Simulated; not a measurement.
**Calculated quadrupolar parameters for InSb under strain**

The cell is a structure deposited in the COD, relaxed with PBE at fixed cell and then changed (z stretched by 2 %, ions relaxed).

```yaml
crystal:
  lattice:
    - [0.00000, 3.23910, 3.30388]
    - [3.23910, 0.00000, 3.30388]
    - [3.23910, 3.23910, 0.00000]
  atoms:
    - { symbol: In, position: [0.00000, 0.00000, 0.00000] }
    - { symbol: Sb, position: [0.75000, 0.75000, 0.75000] }
```

Sites (sets of like atoms) are named by element and the number of their first atom in this list.

Method: Kohn–Sham DFT, PBE, plane waves and PAW, scalar-relativistic, 420 eV cutoff, Γ-centred 12×12×12 k-points, Fermi–Dirac smearing 0.05 eV.

V_zz is the principal component of the electric field gradient with the largest magnitude, η = (V_xx − V_yy)/V_zz and C_Q = eQV_zz/h.

In-115: I = 9/2, Q = 772.0 mb; ¹²³Sb: I = 7/2, Q = -692.0 mb. Nuclear quadrupole moments: year-2017 set (Pyykkö).

(1) Which values are expected at the nuclei?

## Answers

(1) 

```tsv
site	atoms (order as listed)	first shell	V_xx, V_yy, V_zz (10²¹ V/m²)	η	C_Q (MHz)
In	1	4 Sb at 2.82 Å	0.29, 0.29, -0.58	0.00	-10.8
Sb	2	4 In at 2.82 Å	-0.29, -0.29, 0.58	0.00	-9.63
```

An axis of threefold or higher order runs through In and Sb, so V_zz lies along it and η is zero.

The run finds no gap above 0.1 eV (a metal, or nearly one), so the gradients can move by 10 % or more with the k-mesh. Without spin–orbit coupling (the program notes it for In and Sb) the gradients can shift by some per cent, and by up to a factor of two, as the program warns. With these PAW files V_zz is typically within 2 to 3 % of all-electron values, but misses above 10 % occur on Sb. Semilocal functionals make gaps too small and can close them, so the real compound need not be a metal.

Run time: the run behind this (2 atoms in its input) took 18 s on one thread of Intel Xeon Platinum 8375C (Ice Lake), with a peak memory of 0.64 GiB. Launch command: `dft run input.yaml --threads 1 --pin off --max-ram 3072MiB --backend cpu --events-out ev --progress --plain --runs-dir out`. The host was shared with other jobs. The program was a development build.
